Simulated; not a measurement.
A run that asked for the observables at the nuclei.

```yaml
crystal:
  lattice:
    - [0.0, 8.086998, 8.086998]
    - [8.086998, 0.0, 8.086998]
    - [8.086998, 8.086998, 0.0]
  atoms:
    - { symbol: Na, position: [0.0, 0.0, 0.0] }
    - { symbol: K, position: [0.5, 0.0, 0.0] }
    - { symbol: K, position: [0.0, 0.5, 0.0] }
    - { symbol: K, position: [0.0, 0.0, 0.5] }
    - { symbol: K, position: [0.25, 0.25, 0.25] }
    - { symbol: K, position: [0.5, 0.5, 0.0] }
    - { symbol: K, position: [0.5, 0.0, 0.5] }
    - { symbol: K, position: [0.7521590156, 0.2478409844, 0.2478409844] }
    - { symbol: K, position: [0.0, 0.5, 0.5] }
    - { symbol: K, position: [0.2478409844, 0.7521590156, 0.2478409844] }
    - { symbol: K, position: [0.2478409844, 0.2478409844, 0.7521590156] }
    - { symbol: K, position: [0.5, 0.5, 0.5] }
    - { symbol: K, position: [0.7521590156, 0.7521590156, 0.2478409844] }
    - { symbol: K, position: [0.7521590156, 0.2478409844, 0.7521590156] }
    - { symbol: K, position: [0.2478409844, 0.7521590156, 0.7521590156] }
    - { symbol: K, position: [0.75, 0.75, 0.75] }
    - { symbol: Br, position: [0.1226887869, 0.1226887869, 0.1226887869] }
    - { symbol: Br, position: [0.6319336394, 0.1226887869, 0.1226887869] }
    - { symbol: Br, position: [0.1226887869, 0.6319336394, 0.1226887869] }
    - { symbol: Br, position: [0.1226887869, 0.1226887869, 0.6319336394] }
    - { symbol: Br, position: [0.3742995704, 0.3742995704, 0.3742995704] }
    - { symbol: Br, position: [0.6257004296, 0.6257004296, 0.1228987112] }
    - { symbol: Br, position: [0.6257004296, 0.1228987112, 0.6257004296] }
    - { symbol: Br, position: [0.8771012888, 0.3742995704, 0.3742995704] }
    - { symbol: Br, position: [0.1228987112, 0.6257004296, 0.6257004296] }
    - { symbol: Br, position: [0.3742995704, 0.8771012888, 0.3742995704] }
    - { symbol: Br, position: [0.3742995704, 0.3742995704, 0.8771012888] }
    - { symbol: Br, position: [0.6257004296, 0.6257004296, 0.6257004296] }
    - { symbol: Br, position: [0.8773112131, 0.8773112131, 0.3680663606] }
    - { symbol: Br, position: [0.8773112131, 0.3680663606, 0.8773112131] }
    - { symbol: Br, position: [0.3680663606, 0.8773112131, 0.8773112131] }
    - { symbol: Br, position: [0.8773112131, 0.8773112131, 0.8773112131] }
kpoints:
  mp_grid: { grid: [2, 2, 2] }
scf:
  occupations: { method: fermi_dirac, width: 0.01 }
hamiltonian:
  xc: r2scan
  pseudopotentials: { kind: paw }
output:
  forces: true
  stress: true
  populations: true
  efg:
    quadrupole_moments_barn: { Na: 0.104, K: 0.0603, Br: 0.2579 }
    contact_densities: true
```

```sh
dft run input.yaml --threads 1 --pin off --max-ram 3072MiB --backend cpu --events-out ev --progress --plain --runs-dir out
```

Question: How does the run end?

Answer: It stops for lack of memory under the cap. The program says:

```
memory limit exceeded: the `energy derivatives` phase needs 3.06 GiB against the run's memory maximum of 3.00 GiB; largest carriers: converged xc re-evaluation 1.08 GiB, ion tables 0.92 GiB, unmodelled-tail allowance 0.28 GiB, density mixer 0.20 GiB, wavefunctions 0.19 GiB …
```

The run behind this (32 atoms in its input) lasted 3.1 s of wall time on one thread of Arm Neoverse V2. The host was shared, so the time is rough. The program was a development build.
